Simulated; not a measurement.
## EuS

```
CELL_PARAMETERS angstrom
0.00000 3.25312 3.25312
3.25312 0.00000 3.25312
3.25312 3.25312 0.00000
ATOMIC_POSITIONS crystal
Eu 0.00000 0.00000 0.00000
S 0.25000 0.25000 0.25000
```

Atoms are numbered in the order listed.

The conventional cell has a = 6.506 Å, b = 6.506 Å, c = 6.506 Å, α = 90.00°, β = 90.00°, γ = 90.00°. Around Eu (atom 1) lie 4 S at 2.82 Å. Around S (atom 2) lie 4 Eu at 2.82 Å.

The cell was built from the zincblende type and relaxed in the same program, and has space group F-43m; it needn't be a known or the stable phase.

Semilocal functionals without a Hubbard term describe localised f shells poorly; where the shell is localised, the real material differs.

Other magnetic orders may lie lower; this is the state that the run reached.

No spin–orbit coupling, which matters for the heavy atoms here.

All numbers are computed: DFT, PBE, all-electron LAPW, scalar-relativistic; DFT, PBE, PAW with the program's default frozen-core files, scalar-relativistic.

For LAPW: a Γ-centred 9×9×9 k mesh, Fermi–Dirac smearing of 0.05 eV, basis error target 0.5 meV/atom, spin-polarised from start moments Eu1 7 μB. PAW takes a cutoff of 420 eV at this cell. The runs share mesh, smearing and spin set-up. Values come from LAPW unless marked.

```yaml
Volume_per_atom: 34.43 Å³
Pressure_at_this_cell: 0.5 kbar
```

**Question.** Löwdin charges (with 0.04 e of the cell spilling out of the atomic basis, so their sizes and signs hang on that basis): what does the calculation give?

**Answer.** Eu1 0.42, S2 -0.38 e.

**Question.** Give the computed value. Moment of the cell.

**Answer.** 7.00 μB.

**Question.** Bader charges (from the PAW run): what does the calculation give?

**Answer.** Eu1 +1.42, S2 -1.42 e.

**Question.** Give the computed value. Band gap.

**Answer.** 0.33 eV, direct at W (-0.5, -0.25, 0.25) (so small a gap may close at points that the mesh and path miss).

**Question.** Moments in the spheres: what does the calculation give?

**Answer.** Eu1 6.89, S2 -0.05 μB.

Of two timed runs behind this (inputs of 2 atoms), the shorter took 44 s of wall time and the longer 98 s, on one thread (processor not recorded). Launch command: `dft run input.yaml --threads 1 --pin off --max-ram 3072MiB --backend cpu --events-out ev --progress --plain --runs-dir out`. The program was a development build.
